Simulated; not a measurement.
Computed with DFT PBE, scalar-relativistic, plane waves, PAW. All cells share a 420 eV cutoff and Γ-centred k meshes spaced at most about 0.3 Å⁻¹ (about 0.25 or finer for metals, 2π included). Spin is collinear in cells that carry moments; the others ran without spin or lost their moments.

These are static total energies at zero pressure.

Two relaxed structures of PdRhF3:

1. (no moments)

```
CELL_PARAMETERS angstrom
4.46852 0.00000 0.00000
-2.23426 3.86985 0.00000
0.00000 0.00000 8.00995
ATOMIC_POSITIONS crystal
Pd 0.33333 0.66667 0.50000
Pd 0.66667 0.33333 0.50000
Rh 0.33333 0.66667 0.00000
Rh 0.66667 0.33333 0.00000
F 0.33333 0.66667 0.24672
F 0.33333 0.66667 0.75328
F 0.66667 0.33333 0.75328
F 0.66667 0.33333 0.24672
F 0.00000 0.00000 0.50000
F 0.00000 0.00000 0.00000
```

2. (parallel moments up to 0.9 μB)

```
CELL_PARAMETERS angstrom
3.11128 0.00000 0.00000
0.00000 3.11128 0.00000
0.00000 0.00000 8.20365
ATOMIC_POSITIONS crystal
Pd 0.00000 0.00000 0.50000
Rh 0.00000 0.00000 0.00000
F 0.00000 0.00000 0.23577
F 0.00000 0.00000 0.76423
F 0.50000 0.50000 0.50000
```

Question: Which form is favoured at zero pressure, and by what margin per atom?

Answer: Cell 1 is lower, by 87 meV/atom. Cell 1 has space group P6/mmm (No. 191), 13.9 Å³/atom and no gap on its mesh; cell 2 has space group P4/mmm (No. 123), 15.9 Å³/atom and no gap. Counting F atoms around Pd and Rh (those within 1.25 times the shortest such distance or 1.15 times the sum of covalent radii), cell 1 has Pd 2, Rh 2 and cell 2 has Pd 6, Rh 2. Their magnetic states differ too. The denser one is the lower, and pressure would at first widen the difference. In cell 1, around Pd lie 2 F at 2.03 Å, 3 Pd at 2.58 Å and 3 F at 2.58 Å; Rh is surrounded by 2 F at 1.98 Å, 3 Rh at 2.58 Å and 3 F at 2.58 Å; F on a site of symmetry 3m has 1 Rh at 1.98 Å and 1 Pd at 2.03 Å; 2 more sites not described. In cell 2, Pd has 6 F at 2.17–2.20 Å; around Rh lie 2 F at 1.93 Å; around F on a site of symmetry 4mm lie 1 Rh at 1.93 Å and 1 Pd at 2.17 Å; 1 more site not described. Both come from invented guesses. The lowest form computed is the arrangement of cell 1 with parallel moments up to 1.1 μB (P6/mmm), 22 meV/atom below it.

The magnetic state reached may not be the lowest. Cells relaxed within their symmetry can be saddle points. Some structure types and database cells were kept out of the candidates from the start, so a known form may be missing.
